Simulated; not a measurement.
These are results of DFT PBE, scalar-relativistic, plane waves, PAW, not measurements. Each cell gets a short relaxation within its symmetry: 420 eV, a coarse mesh through Γ, smearing of 0.15 eV, at most 16 steps to 0.08 eV/Å and 0.8 GPa. No spin polarisation. Energies are free energies per atom, good to about 0.1 eV/atom between metallic cells, end volumes are rough, and groups of ends are read at 0.1 Å.

Two trial cells of In2SiS5, not yet relaxed:

A.

```cif
data_structure
_symmetry_space_group_name_H-M 'Fmm2'
_symmetry_Int_Tables_number 42
_cell_length_a 6.2745
_cell_length_b 16.1796
_cell_length_c 6.3802
_cell_angle_alpha 90.000
_cell_angle_beta 90.000
_cell_angle_gamma 90.000
_cell_volume 647.71
loop_
_atom_site_label
_atom_site_type_symbol
_atom_site_symmetry_multiplicity
_atom_site_Wyckoff_symbol
_atom_site_fract_x
_atom_site_fract_y
_atom_site_fract_z
_atom_site_occupancy
In1 In 8 c 0.00000 0.16139 0.00487 1
Si1 Si 4 a 0.50000 0.00000 0.04762 1
S1 S 4 a 0.50000 0.00000 0.28102 1
S2 S 8 c 0.00000 0.41876 0.93699 1
S3 S 8 b 0.25000 0.25000 0.25279 1
```

B.

```cif
data_structure
_symmetry_space_group_name_H-M 'P6/mmm'
_symmetry_Int_Tables_number 191
_cell_length_a 4.9242
_cell_length_b 4.9242
_cell_length_c 9.2179
_cell_angle_alpha 90.000
_cell_angle_beta 90.000
_cell_angle_gamma 120.000
_cell_volume 193.57
loop_
_atom_site_label
_atom_site_type_symbol
_atom_site_symmetry_multiplicity
_atom_site_Wyckoff_symbol
_atom_site_fract_x
_atom_site_fract_y
_atom_site_fract_z
_atom_site_occupancy
In1 In 2 e 0.00000 0.00000 0.70443 1
Si1 Si 1 b 0.00000 0.00000 0.50000 1
S1 S 2 d 0.33333 0.66667 0.50000 1
S2 S 1 a 0.00000 0.00000 0.00000 1
S3 S 2 c 0.33333 0.66667 0.00000 1
```

Question: Which is lower as given, and which after relaxing?

Answer: As given, B is lower by 1.25 eV/atom. Relaxed, A is lower by 0.73 eV/atom, so the order turns round. A goes from Fmm2 at 20.2 Å³/atom to Fmm2 at 23.5 Å³/atom and gains 3.14 eV/atom. B goes from P6/mmm at 24.2 Å³/atom to P6/mmm at 24.0 Å³/atom and gains 1.16 eV/atom. The closest pair in A goes from Si–S at 1.49 Å to Si–S at 2.02 Å. The closest pair in B goes from In–Si at 1.88 Å to Si–S and S–S at 2.60 Å. At the end: counting S atoms around In and Si (those within 1.25 times the shortest such distance or 1.15 times the sum of covalent radii, 1.27 where that leaves under three; the shortest distance is added where it exceeds 1.18 times the sum of covalent radii), A has In 6, Si 3 and B has In 1, Si 6 from 2.6 Å. The lowest end among all the guesses of this search lies 0.30 eV/atom under the better of the two.

Time and hardware: of two of the runs behind this (PBE cell relaxation; inputs of 8 atoms), the shorter needed 31 s of wall time and the longer 80 s, on one thread of Arm Neoverse V1. Launch command: `dft run input.yaml --threads 1 --pin off --max-ram 2560MiB --backend cpu --events-out ev --progress --plain --runs-dir out`. The hosts were shared, so the times are rough. The program was a development build.
